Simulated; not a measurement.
Formation energy of LaP in the rocksalt structure

Method: PBE, scalar-relativistic; no spin polarisation; PAW, 420 eV, 10×10×10 k-mesh, Gaussian smearing of 0.05 eV; PAW files: the program's generated set soft_2.

The start was a prototype's sites filled with these elements; the Crystallography Open Database holds the compound in this structure.

It takes space group Fm-3m (No. 225, cubic). The conventional cell has a = 6.053 Å, b = 6.053 Å, c = 6.053 Å, α = 90.00°, β = 90.00°, γ = 90.00°. La (site symmetry m-3m) is surrounded by 6 P at 3.03 Å. P (site symmetry m-3m) has 6 La at 3.03 Å as nearest neighbours. (Shells end 15 % past the nearest neighbour.)

The elements were computed in their standard states with the same datasets, cutoff and functional. Absolute energies hang on the potentials; compare differences alone.

Energy of the relaxed cell (2 atoms, smearing extrapolated to zero): -7008.959 eV. Elements, in eV/atom: La -6250.096, P -755.674.

Task: What is the formation energy?

Result: [-7008.959 − (1 × -6250.096 + 1 × -755.674)] / 2 = -1.59 eV/atom, or -154 kJ per mole of atoms.

The value is for 0 K, without zero-point energy. A negative value shows stability against the elements alone, not against other compounds or structures.

Bader charges against formal ones: La +1.63 (+3), P −1.63 (−3). The cations give up 54 % of the formal charge; Bader charges stay under formal ones because the anions' density reaches into the cations' basins, the more so the higher the formal charge and the softer the anion.

Formal charges La³⁺, P³⁻ balance and leave closed shells on every ion, yet the run finds no gap: the anions' valence bands overlap the cations' empty bands by 0.1 eV on the mesh. Semilocal functionals make gaps too small, by up to about 1 eV in such compounds, so the real crystal may have a narrow gap or be a semimetal.

For elements this heavy, spin–orbit coupling would shift levels and gaps; it isn't included here.

Run time: the PBE single point behind this (2 atoms in its input) took 12 s of wall time on 2 threads of Arm Neoverse N1, with a peak memory of 0.36 GiB. The command was `dft run input.yaml --threads 2 --pin off --max-ram 3072MiB --backend cpu --events-out ev --progress --plain --runs-dir out`. The host was shared, and the program was a development build.
